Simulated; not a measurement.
## TiZn$_{7}$O$_{8}$: constraining the magnetisation

The cell (16 atoms) is TiZn$_{7}$O$_{8}$ as a small unrelaxed cell with one substitutional d or f atom. One Zn of COD entry 1011258 is replaced by Ti, with no charge compensation. Forces or pressure are large, so the cell is far from its computed equilibrium.

```
CELL_PARAMETERS angstrom
6.44000 0.00000 0.00000
-3.22000 5.57720 0.00000
0.00000 0.00000 5.20000
ATOMIC_POSITIONS crystal
Zn 0.16667 0.33333 0.00000
Ti 0.16667 0.83333 0.00000
Zn 0.66667 0.33333 0.00000
Zn 0.66667 0.83333 0.00000
Zn 0.33333 0.16667 0.50000
Zn 0.33333 0.66667 0.50000
Zn 0.83333 0.16667 0.50000
Zn 0.83333 0.66667 0.50000
O 0.16667 0.33333 0.37500
O 0.16667 0.83333 0.37500
O 0.66667 0.33333 0.37500
O 0.66667 0.83333 0.37500
O 0.33333 0.16667 0.87500
O 0.33333 0.66667 0.87500
O 0.83333 0.16667 0.87500
O 0.83333 0.66667 0.87500
```

Site labels below count the atoms in this order, from 1.

Computed with a development build ahead of 0.2.0, DFT, PBE+U, PAW, plane waves, scalar-relativistic.

| Item | Value |
| --- | --- |
| Hubbard term (Dudarev form) | U − J = 4.1 eV on Ti d, on Löwdin-orthonormalised all-electron atomic orbitals |
| Plane-wave cutoff | 420 eV |
| k-point mesh | 2×2×2 (Γ-centred) |
| Occupations | Fermi–Dirac smearing, 0.05 eV |
| Valence electrons | 144 |

The total moment includes the space between the atomic spheres.

A static U favours moments and orbital order; the result depends on U and need not be the measured state.

The mesh is coarse, so energy differences (and at times their sign) aren't converged.

The total moment of the cell is held fixed (separate Fermi levels for the two spins), shared at the start among the Ti atoms with one sign; no search for lower states follows. F is the free energy per cell, and F(lowest) that of the lowest run, the runs with a free moment included. Each row is one local solution, which need not be the lowest state at that M. The run at M = 0 starts without moments and gives the spin-unpolarised solution. The cell holds one magnetic atom, so only parallel order fits; orders in a larger cell may lie lower.

The run at M = 1.26 μB took 4.3 s on 4 threads of Arm Neoverse V1, on a shared host, peak memory 0.69 GiB.

| fixed M (μB/cell) | F − F(lowest) (meV/cell) | moments of Ti2 (μB) | absolute moment (μB) |
| --- | --- | --- | --- |
| 0.00 | 1480 | 0.00 | 0.00 |
| 0.31 | 760 | 0.75 | 1.83 |
| 0.63 | ? | ? | ? |
| 0.94 | 346 | 0.93 | 1.81 |
| 1.26 | 177 | 1.01 | 1.79 |
| 1.57 | ? | ? | ? |
| 1.89 | 112 | 1.15 | 1.97 |
| 2.20 | 518 | 1.22 | 2.25 |
| 2.52 | 1059 | 1.23 | 2.55 |

At M = 0.31, 0.63, 0.94 μB the absolute moment far exceeds M, as opposite spins partly cancel within or between atoms, so the M = 0 row needn't join the others.

**Question.** Fill in the row for M = 0.63 μB.

**Answer.** 539 meV; moments Ti2 0.85 μB; absolute moment 1.82 μB.

**Question.** Fill in the row for M = 1.57 μB.

**Answer.** 51 meV; moments Ti2 1.08 μB; absolute moment 1.79 μB.

**Question.** Where do runs with a free total moment end?

**Answer.** “usual moment scaled by 0.1, free total moment [Ti2 0.10 μB]” ends at 1.75 μB, 0 meV; “usual moment, free total moment [Ti2 1.00 μB]” ends at 1.75 μB, 0 meV.
